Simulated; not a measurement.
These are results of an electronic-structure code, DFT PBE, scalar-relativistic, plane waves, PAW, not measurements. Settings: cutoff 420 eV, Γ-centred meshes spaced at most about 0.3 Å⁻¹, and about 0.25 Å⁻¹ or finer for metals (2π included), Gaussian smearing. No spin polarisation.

Each guess is relaxed in cell and atoms at zero pressure, on a coarse mesh first where it starts far from rest and then on a converged one. The steps can't lower the symmetry of the start, but it can rise. Energies are static (0 K, no zero-point motion).

Two unrelaxed guesses for GaSi:

A.

```cif
data_structure
_symmetry_space_group_name_H-M 'Cmmm'
_symmetry_Int_Tables_number 65
_cell_length_a 4.7562
_cell_length_b 6.8010
_cell_length_c 3.3893
_cell_angle_alpha 90.000
_cell_angle_beta 90.000
_cell_angle_gamma 90.000
_cell_volume 109.63
loop_
_atom_site_label
_atom_site_type_symbol
_atom_site_symmetry_multiplicity
_atom_site_Wyckoff_symbol
_atom_site_fract_x
_atom_site_fract_y
_atom_site_fract_z
_atom_site_occupancy
Ga1 Ga 4 f 0.25000 0.25000 0.50000 1
Si1 Si 4 g 0.74883 0.00000 0.00000 1
```

B.

```cif
data_structure
_symmetry_space_group_name_H-M 'P4/mmm'
_symmetry_Int_Tables_number 123
_cell_length_a 2.9832
_cell_length_b 2.9832
_cell_length_c 4.2188
_cell_angle_alpha 90.000
_cell_angle_beta 90.000
_cell_angle_gamma 90.000
_cell_volume 37.54
loop_
_atom_site_label
_atom_site_type_symbol
_atom_site_symmetry_multiplicity
_atom_site_Wyckoff_symbol
_atom_site_fract_x
_atom_site_fract_y
_atom_site_fract_z
_atom_site_occupancy
Ga1 Ga 1 a 0.00000 0.00000 0.00000 1
Si1 Si 1 d 0.50000 0.50000 0.50000 1
```

Task: Which guess leads to the lower structure, and by how much?

Result: A ends lower, by 61 meV/atom. A: Cmmm at 13.7 Å³/atom → P4/mmm at 17.9 Å³/atom; B: P4/mmm at 18.8 Å³/atom → P4/mmm (CuAu (L1_0) type) at 16.9 Å³/atom. Counting Si atoms around Ga (those within 1.25 times the shortest such distance or 1.15 times the sum of covalent radii; the shortest distance is added where it is long for a bond), the end of A has Ga 4 and the end of B has Ga 8 from 2.9 Å. End of A. Conventional cell: a = 3.696 Å, c = 2.613 Å. Around Ga lie 2 Ga at 2.61 Å and 4 Si at 2.61 Å; Si has 2 Si at 2.61 Å and 4 Ga at 2.61 Å. End of B. Conventional cell: a = 2.864 Å, c = 4.108 Å. Ga has 4 Ga at 2.86 Å and 8 Si at 2.88 Å; Si has 4 Si at 2.86 Å and 8 Ga at 2.88 Å.

Cells without such a test can be saddle points. Shaken at random and relaxed again, the end of A falls into a cell with space group P-1 (No. 2), 52 meV/atom lower, so it is a saddle point or a shallow minimum. Neither end is the lowest form computed: that has the MnP type, space group Pnma (No. 62) and lies 65 meV/atom below the better end. Even the lowest of the cells shown lies +0.29 eV/atom against the elements. Some types were kept out of the candidates beforehand, so the set may lack a known form.
